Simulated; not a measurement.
## How far is PAW off for MoAs2?

```xyz
3
Lattice="0.0000 3.0674 3.0674 3.0674 0.0000 3.0674 3.0674 3.0674 0.0000" Properties=species:S:1:pos:R:3 pbc="T T T"
Mo    0.0000    0.0000    0.0000
As    1.5337    1.5337    1.5337
As    4.6011    4.6011    4.6011
```

Atoms are numbered in the order listed.

The conventional cell has a = 6.135 Å, b = 6.135 Å, c = 6.135 Å, α = 90.00°, β = 90.00°, γ = 90.00°. Mo (atom 1) has 8 As at 2.66 Å as nearest neighbours. As (atom 2) is surrounded by 4 Mo at 2.66 Å.

The structure comes from a relaxation in the same program, started in the fluorite type, and has space group Fm-3m. Whether it is a known phase or the ground state wasn't checked.

Levels of theory: DFT, PBE, PAW with the program's default frozen-core files, scalar-relativistic; DFT, PBE, all-electron PAW with datasets made for the crystal, scalar-relativistic; DFT, PBE, all-electron LAPW, scalar-relativistic.

For PAW: a Γ-centred 11×11×11 k mesh, Fermi–Dirac smearing of 0.05 eV, cutoff 420 eV, no spin polarisation. The crystal-made all-electron datasets (AE datasets) take a cutoff of 320 eV at this cell. LAPW targets a basis error of 1 meV/atom. The runs share mesh, smearing and spin set-up. Plane-wave (PAW) pressures include the program's estimate of the Pulay term.

Stress and pressure are positive in compression.

Levels count from the Fermi level.

```tsv
quantity	PAW	AE datasets	LAPW
pressure (GPa)	0.00	0.00	0.00
highest filled level at X (eV)	-0.491	-0.492	-0.492
lowest empty level at X (eV)	0.043	0.044	0.044
highest filled level at Γ (eV)	-0.701	-0.701	-0.701
lowest empty level at Γ (eV)	1.765	1.764	1.764
```

PAW's pressure differs from the LAPW value by about 0.01 GPa or less. Datasets made for the crystal and LAPW share parts of one code, so their agreement isn't an independent check.

Run times: 3 timed runs behind this (inputs of 3 atoms) took 27 to 68 s of wall time each, on one thread (processor not recorded). Launch command: `dft run input.yaml --threads 1 --pin off --max-ram 3072MiB --backend cpu --events-out ev --progress --plain --runs-dir out`. The program was a development build.
